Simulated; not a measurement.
input.yaml

```yaml
crystal:
  lattice:
    - [2.6623303078, 0.0, 0.0]
    - [0.0, 2.6623303078, 0.0]
    - [0.0, 0.0, 2.6623303078]
  atoms:
    - { symbol: Ta, position: [0.0, 0.0, 0.0] }
hamiltonian:
  xc: blyp
  pseudopotentials:
    kind: paw
    paw:
      Ta: "pseudopotentials/Ta.paw"
basis:
  ecutwfc: 420
  fft_grid_basis: typed
kpoints:
  mp_grid: { grid: [13, 13, 13], shift: [0, 0, 0] }
magnetization:
  spin_polarized: false
scf:
  occupations: { method: fermi_dirac, width: 0.1 }
  lower_state_search: "off"
output:
  stress: true
```

and its output:

```
Engine: dft, x86_64-unknown-linux-gnu
Pseudopotentials: kind: paw
Pseudopotential: Ta, paw, valence charge 13, recommended cutoff 420 eV (normal) 
Functional definition: BLYP
  parameter beta = 0.0042
  parameter a = 0.04918
  parameter b = 0.132
  parameter c = 0.2533
  parameter d = 0.349
  exchange = b88_x(beta = beta)
  correlation = lyp_c(a = a, b = b, c = c, d = d)
Crystal: 1 atoms, lattice volume = 18.871 Å³
Basis set: ecut = 420 eV, 365 PW (Γ), exchange–correlation on 36×36×36 points (8 copies of the dense FFT grid, shifted against one another)
Bands: 11, of which v1, the nominal top of the filled ones, is band 7 counted from 1 (6 counted from 0)
Symmetry: 48 space group operations
Space group: Pm-3m (ITA 221), of the structure as read, at distance tolerance 2.7e-5 Å
k-points: 84 of 2197
Non-local potential: Ta, projectors of the file, l = 0: 3, l = 1: 2, l = 2: 2, l = 3: 1
PAW form: soft (Blöchl's): semilocal exchange-correlation on the pseudo side does not see the compensation charge
PAW frozen core: Ta, regenerated for the run's functional, and the local potential with it (the file was generated under x = pbe(κ = 0.804, μ = 0.2195149727645171), c = pbe(β = 0.06672455060314922))
PAW one-centre angular grid: Ta, 590 points (default); XC on 64 Gauss nodes
Initial density: superposition of atomic densities (neutral atoms: chi_scale 0, normalization atom), corrected by the library's trained network
Initial wavefunctions: pseudopotential atomic-orbital guess
Functional: x = b88, c = lyp
SCF iter   1: F=—  HF=-9955.082102 eV  |F-HF|=—  |Δ(HF+E_count)|=         —  Δρ=1.14e-2  dr2=3.29e-2  ethr=1.77e-3  ⟨swp⟩=5.0  Hψ=5415  notcnv=0
SCF iter   2: F=—  HF=-9955.074676 eV  |F-HF|=—  |Δ(HF+E_count)|=   7.43e-3  Δρ=6.99e-3  dr2=1.30e-2  ethr=2.53e-4  ⟨swp⟩=1.0  Hψ=1596  notcnv=0
SCF iter   3: F=—  HF=-9955.070826 eV  |F-HF|=—  |Δ(HF+E_count)|=   3.85e-3  Δρ=6.51e-4  dr2=7.82e-5  ethr=9.99e-5  ⟨swp⟩=2.1  Hψ=1147  notcnv=0
SCF iter   4: F=—  HF=-9955.070853 eV  |F-HF|=—  |Δ(HF+E_count)|=   2.77e-5  Δρ=1.01e-4  dr2=8.29e-7  ethr=6.01e-7  ⟨swp⟩=2.1  Hψ=1180  notcnv=0
iter 5 did not close the SCF: its close was put off for the readings that it lacked (scf_convergence_deferred on its scf_iter line)
SCF iter   5: F=-9955.070854 eV  HF=-9955.070854 eV  |F-HF|=1.95e-8  |Δ(HF+E_count)|=   4.93e-7  Δρ=1.50e-5  dr2=3.31e-8  ethr=6.37e-9  ⟨swp⟩=2.6  Hψ=1375  notcnv=0
SCF iter   6: F=-9955.070854 eV  HF=-9955.070854 eV  |F-HF|=3.67e-10  |Δ(HF+E_count)|=   8.02e-9  Δρ=1.55e-6  dr2=2.76e-10  ethr=2.54e-10  ⟨swp⟩=2.0  Hψ=3196  notcnv=0
SCF 1 converged in 6 iterations: F = -9955.070854 eV  dr2 = 2.76e-10
SCF converged after 6 iterations
Free energy (F): -9955.070854 eV
Harris-Foulkes:  -9955.070854 eV  (|F-HF|=3.67e-10)
Internal energy: -9955.041755 eV  (E = F + TS)
E sigma→0 (E₀):  -9955.056304 eV
Entropy (-TS):   -0.029099 eV (-29.099 meV/atom)
Fermi energy:    18.251018 eV
--- Per-component energies (eV) ---
  E_band       = -110.708714
  E_kinetic    = 368.342790
  E_local      = -624.676197  (includes V_loc(G=0)·N_el)
  E_nonlocal   = 16.835285
  E_hartree    = 220.944671
  E_xc         = -215.236671
  E_vxc        = -200.111315  (∫ρ·V_xc dr)
  E_paw        = -8424.750858  (= ΣΔE_a)
  E_vpaw       = -112.988589  (= ΣTr[D̂ρ^β])
  E_aug_tail   = 0.000167  (compensation charges beyond the density's cutoff)
  E_ewald      = -1296.735633
  E_core_change = 0.234691  (= ΣΔE_core)
  E_smearing   = -0.029099  (= −TS)
  E_closure    = 0.000000  (closes the sum)
  Σ components = -9955.070854   (vs F -9955.070854, Δ=0.00e0)
--- Stress (GPa, compression-positive) ---
       21.476899      -0.000000      -0.000000
       -0.000000      21.476899       0.000000
        0.000000       0.000000      21.476899
  P = ⅓ Tr σ = 21.4769 GPa (214.769 kbar)
```

The BLYP equation of state behind this took 0.71 s of wall time on 2 threads of Intel Xeon Platinum 8488C (Sapphire Rapids). The host was shared, so the time is rough. The program was a development build.
